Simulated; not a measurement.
Structures of FeSb$_{3}$: which is lowest?

Plane-wave DFT with scalar-relativistic PAW potentials, cutoff 420 eV, Γ-centred meshes chosen by cell and gap, Gaussian smearing with energies taken to zero width. Every cell was relaxed (cell and atoms) in a run of its own, within the symmetry of its start. Functional: PBE.

Relaxed structures (starts from databases or built by putting these elements on another compound's sites):
A. Pm-3n, 8 atoms in the computed cell, a = 5.746 Å; sites (symmetry × multiplicity) Fe m-3. × 2, Sb -4m.2 × 6; start: built
B. Pm-3m, 4 atoms in the computed cell, a = 4.577 Å; sites (symmetry × multiplicity) Fe m-3m × 1, Sb 4/mm.m × 3; start: built

Rank them by energy. Could pressure change the order?

```tsv
structure	group	E − E(lowest) (meV/atom)	V (Å³/atom)	gap on mesh (eV)
A	Pm-3n	0.0	23.71	0.00
B	Pm-3m	9.4	23.97	0.00
```

A is lowest, 9 meV/atom under B. The lowest is also the densest of these, so pressure wouldn't bring one of the others in at first order. Other structures may lie lower than all of these, and vibrations aren't counted.

Spin-orbit coupling is left out, which matters for the bands of heavy elements. Only parallel moments were tried here. Magnetic cells started from one order each; another order can shift an energy by tens of meV per atom.

Time and hardware: of two timed runs behind this (PBE cell relaxation; inputs of 4 to 8 atoms), the shorter took 2.3 min of wall time and the longer 9.4 min, on one thread of Arm Neoverse V1. Launch command: `dft run input.yaml --threads 1 --pin off --max-ram 2560MiB --backend cpu --events-out ev --progress --plain --runs-dir out`. The hosts were shared with other jobs. The program was a development build.
